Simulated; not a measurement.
## Structure relaxation of Co₃N

These are results of DFT PBE, scalar-relativistic, plane waves, PAW, not measurements. Cutoff 420 eV, Γ-centred k mesh, Gaussian smearing, collinear spin, first started from parallel moments.

The start puts Co₃N on the TiAl3 (D0_22) structure type (I4/mmm, No. 139), with N in place of Ti, Co in place of Al, at a guessed volume.

```xyz
4
Lattice="-1.6245 1.6245 3.6288 1.6245 -1.6245 3.6288 1.6245 1.6245 -3.6288" Properties=species:S:1:pos:R:3 pbc="T T T"
Co    0.0000    0.0000    3.6288
Co    1.6245    0.0000    1.8144
Co    0.0000    1.6245    1.8144
N     0.0000    0.0000    0.0000
```

Cell and atoms relax at zero pressure; the relaxation can't lower the symmetry of the start. After a coarse first stage the cell is made exact in the group found at 0.06 Å.

The zero of energy is the elements' standard structures at the same level (N₂ as a molecule); no fitted shifts are applied.

(1) What does it relax into?

(2) What are its volume, energy, gap and moment?

Results:

(1) It keeps I4/mmm (No. 139). The result has the TiAl3 (D0_22) structure. Conventional cell: a = 3.246 Å, c = 7.676 Å. Co on Wyckoff site b (1 atom of the primitive cell) is coordinated by 4 N at 2.30 Å and 8 Co at 2.51 Å; around Co on Wyckoff site d (2 atoms of the primitive cell) lie 4 Co at 2.30 Å, 4 Co at 2.51 Å and 4 N at 2.51 Å; N is coordinated by 4 Co at 2.30 Å and 8 Co at 2.51 Å.

```xyz
4
Lattice="-1.6232 1.6232 3.8378 1.6232 -1.6232 3.8378 1.6232 1.6232 -3.8378" Properties=species:S:1:pos:R:3 pbc="T T T"
Co    0.0000    0.0000    3.8378
Co    1.6232    0.0000    1.9189
Co    0.0000    1.6232    1.9189
N     0.0000    0.0000    0.0000
```

(2) The volume per atom is 10.11 Å³, the density is 7.83 g/cm³ and the energy over the elements is 0.94 eV/atom. The gap on the 20×20×20 mesh is 0 eV (a metal), the net moment per atom is 1.47 μB and the largest site moment is 1.90 μB.

The final run used a 20×20×20 mesh on its 4-atom cell and 0.10 eV smearing. The k mesh leaves about 4 meV/atom of noise in metals. A structure relaxed within its symmetry needn't be a true minimum. The steps took roughly 22 core-minutes in all.